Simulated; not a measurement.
# Structure optimisation: nickel, A15

Theory: DFT, revPBE, plane waves (420 eV) with PAW, scalar-relativistic. The PAW files were generated under PBE, with cores re-solved for the functional.

k-point mesh 6×6×6, Fermi-Dirac smearing 0.1 eV, no spin polarisation. Cell and atoms relax.

Starting structure:

```
Ni
1.0
     4.43981    0.00000    0.00000
     0.00000    4.43981    0.00000
     0.00000    0.00000    4.43981
Ni
8
Direct
  0.00000 0.00000 0.00000
  0.50000 0.50000 0.50000
  0.25000 0.00000 0.50000
  0.75000 0.00000 0.50000
  0.50000 0.25000 0.00000
  0.50000 0.75000 0.00000
  0.00000 0.50000 0.25000
  0.00000 0.50000 0.75000
```

What cell does the relaxation end in?

Pm-3n with a = 4.493 Å; 11.34 Å³ per atom against 10.94 at the start (3.6 %).

How much energy does the relaxation gain?

8.2 meV per atom.

Path of the relaxation (the plane waves are chosen anew near the end, which can shift the energy a little):

| step | E − E(final) (meV/atom) | V (Å³/atom) | P (GPa) | max force (eV/Å) |
| --- | --- | --- | --- | --- |
| 0 | 8.20 | 10.940 | 6.87 | 0.000 |
| 1 | 2.01 | 11.140 | 3.23 | 0.000 |
| 2 | 0.16 | 11.325 | 0.20 | 0.000 |
| 3 | 0.15 | 11.338 | 0.00 | 0.000 |
| 4 | 0.00 | 11.338 | -0.03 | 0.000 |

Spin polarisation is off here; a magnetic state may lie lower.

Time and hardware: the revPBE relaxation behind this (8 atoms in its input) took 8.6 s on 4 threads of Arm Neoverse V2, with a peak memory of 0.53 GiB. Command: `dft run input.yaml --threads 4 --pin off --max-ram 8192MiB --backend cpu --events-out ev --progress --plain --runs-dir out`. The host was shared with other jobs. The program was a development build.
